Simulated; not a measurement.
**Orderings of Al3Cu on the fcc lattice**

Method: DFT PBE, scalar-relativistic, plane waves, PAW. Settings: cutoff 420 eV, Γ-centred meshes spaced at most about 0.3 Å⁻¹, and about 0.25 Å⁻¹ or finer for metals (2π included), Gaussian smearing. No spin polarisation.

Temperature and zero-point effects are left out. Each row is a relaxed arrangement of Al and Cu on shared sites of the fcc type. The column n gives the unlike atoms among the 12 nearest shared sites, averaged over those sites; energies count from the lowest row.

```json
{"row": "1", "space group": "R-3m (No. 166)", "source": "invented", "atoms": "4", "n (of 12)": "3.00", "V (Å³/atom)": "15.20", "gap on mesh (eV)": "0", "ΔE (meV/atom)": "0.0"}
{"row": "2", "space group": "Cmmm (No. 65)", "source": "invented", "atoms": "4", "n (of 12)": "5.00", "V (Å³/atom)": "15.12", "gap on mesh (eV)": "0", "ΔE (meV/atom)": "?"}
{"row": "3", "space group": "I4/mmm (No. 139)", "source": "invented", "atoms": "4", "n (of 12)": "6.00", "V (Å³/atom)": "15.19", "gap on mesh (eV)": "0", "ΔE (meV/atom)": "15.2"}
```

The cell of row 2:

```cif
data_structure
_symmetry_space_group_name_H-M 'Cmmm'
_symmetry_Int_Tables_number 65
_cell_length_a 5.4899
_cell_length_b 7.7925
_cell_length_c 2.8267
_cell_angle_alpha 90.000
_cell_angle_beta 90.000
_cell_angle_gamma 90.000
_cell_volume 120.93
loop_
_atom_site_label
_atom_site_type_symbol
_atom_site_symmetry_multiplicity
_atom_site_Wyckoff_symbol
_atom_site_fract_x
_atom_site_fract_y
_atom_site_fract_z
_atom_site_occupancy
Al1 Al 4 e 0.25000 0.25000 0.00000 1
Al2 Al 2 c 0.50000 0.00000 0.50000 1
Cu1 Cu 2 d 0.00000 0.00000 0.50000 1
```

Question: Take rows 1 and 3 to fix a model with nearest pairs alone, and estimate the missing value.

Answer: The slope is (15.2 − 0.0)/(6.00 − 3.00) = 5.07 meV/atom for each unlike neighbour. At n = 5.00 that gives 0.0 + (5.07) × (5.00 − 3.00) = 10.1 meV/atom. The computed value is 7.7 meV/atom, so the model is off by +2.4. For this one row the model comes near; strain from unlike sizes and farther pairs are left out.

For metals, differences of a few meV/atom aren't resolved. The one arrangement computed on the hcp type lies 36 meV/atom higher than the lowest row. Only small cells were tried; in real samples the shared sites are often disordered. Some structure types and database cells were kept out of the candidates from the start, so a known form may be missing.

Run times: 4 of the runs behind this (PBE cell relaxation; inputs of 4 atoms) needed 49 to 96 s of wall time each, on one thread of Intel Xeon Platinum 8488C (Sapphire Rapids). Launch command: `dft run input.yaml --threads 1 --pin off --max-ram 2560MiB --backend cpu --events-out ev --progress --plain --runs-dir out`. The hosts were shared with other jobs. The program was a development build.
